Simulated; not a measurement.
A generator proposed this cell of Ga₂AsN.

```
Ga As N
1.0
     3.69344    0.00000    0.00000
     0.00000    3.69344    0.00000
     0.00000    0.00000    5.22331
Ga As N
2 1 1
Direct
  0.50000 0.00000 0.75000
  0.00000 0.50000 0.25000
  0.50000 0.50000 0.00000
  0.00000 0.00000 0.50000
```

These are results of DFT PBE, scalar-relativistic, plane waves, PAW, not measurements. Settings: cutoff 420 eV, Γ-centred mesh 6×6×4 on the computed 4-atom cell, Gaussian smearing of 0.10 eV; no spin polarisation.

Energies over the elements count from the elements' standard structures at the same level (N₂ as a molecule), with no fitted energy shifts.

Q: What does a single point on this coarse mesh give?

A: The pressure is 2.4 GPa (the mean over three directions, positive in compression), the largest force is 4.30 eV/Å, and the energy is +0.21 eV/atom against the elements. The shortest distance is 2.26 Å.

Q: How much does it gain on relaxing, and where does it end?

A: Relaxing gains about 0.29 eV/atom (the start's value is from the coarse mesh, so the gain is rough) in 9 ionic steps and ends at −0.08 eV/atom on the finer mesh. The symmetry stays P-4m2 (No. 115). The volume per atom shrinks by 4.1 %, from 17.8 to 17.1 Å³. The shortest distance goes from 2.26 Å (Ga–As and Ga–N) to 2.09 Å (Ga–N). Conventional cell: a = 3.640 Å, c = 5.159 Å. Ga has 2 N at 2.09 Å and 2 As at 2.40 Å; As has 4 Ga at 2.40 Å; N is surrounded by 4 Ga at 2.09 Å.

The last run used a 12×12×10 mesh (in the run's order of axes) for its 4-atom cell and Gaussian smearing of 0.10 eV. The reference form of As is held partly by dispersion forces, which this level lacks. The relaxation can't lower the symmetry of the start. A structure relaxed within its symmetry needn't be a true minimum.

Wall times with 4 atoms in the input, where recorded: PBE single point, 3.2 s; PBE cell relaxation (2 runs), 18 to 49 s each. They ran on one thread of Intel Xeon 6975P-C (Granite Rapids). Launch command: `dft run input.yaml --threads 1 --pin off --max-ram 2560MiB --backend cpu --events-out ev --progress --plain --runs-dir out`. This isn't a like-for-like benchmark. The hosts were shared with other jobs. The program was a development build.
